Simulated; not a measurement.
**Relativistic treatment of CdO**

```
Cd O
1.0
     2.93253    0.00000    0.00000
     0.00000    2.93253    0.00000
     0.00000    0.00000    2.93253
Cd O
1 1
Direct
  0.00000 0.00000 0.00000
  0.50000 0.50000 0.50000
```

Atom numbers follow the list: Cd1, O2.

The conventional cell has a = 2.933 Å, b = 2.933 Å, c = 2.933 Å, α = 90.00°, β = 90.00°, γ = 90.00°. Cd (atom 1) is surrounded by 8 O at 2.54 Å. O (atom 2) is surrounded by 8 Cd at 2.54 Å.

The cell was built from the CsCl type and relaxed in the same program, and has space group Pm-3m; it needn't be a known or the stable phase.

One fixed cell is solved with PBE by LAPW (all electrons) under different relativistic treatments. Pressure is positive in compression.

The runs use a Γ-centred 13×13×13 k mesh, Fermi–Dirac smearing of 0.03 eV, basis error target 0.25 meV/atom, no spin polarisation.

```json
{"setting": "scalar-relativistic", "P (GPa)": "-0.03"}
{"setting": "non-relativistic", "P (GPa)": "?"}
{"setting": "with spin–orbit coupling", "P (GPa)": "?"}
{"setting": "scalar-relativistic, inner shells corrected to Dirac", "P (GPa)": "-0.03"}
```

**Question.** What belongs in the row "with spin–orbit coupling", column "P (GPa)"?

**Answer.** -0.08.

**Question.** What belongs in the row "non-relativistic", column "P (GPa)"?

**Answer.** 1.72.

Cost: 4 timed runs behind this (inputs of 2 atoms) needed 18 s to 3.1 min of wall time each, on one thread of Arm Neoverse V1 or Arm Neoverse V2. Launch command: `dft run input.yaml --threads 1 --pin off --max-ram 2048MiB --backend cpu --events-out ev --progress --plain --runs-dir out`. The hosts were shared, so the times are rough. The program was a development build.
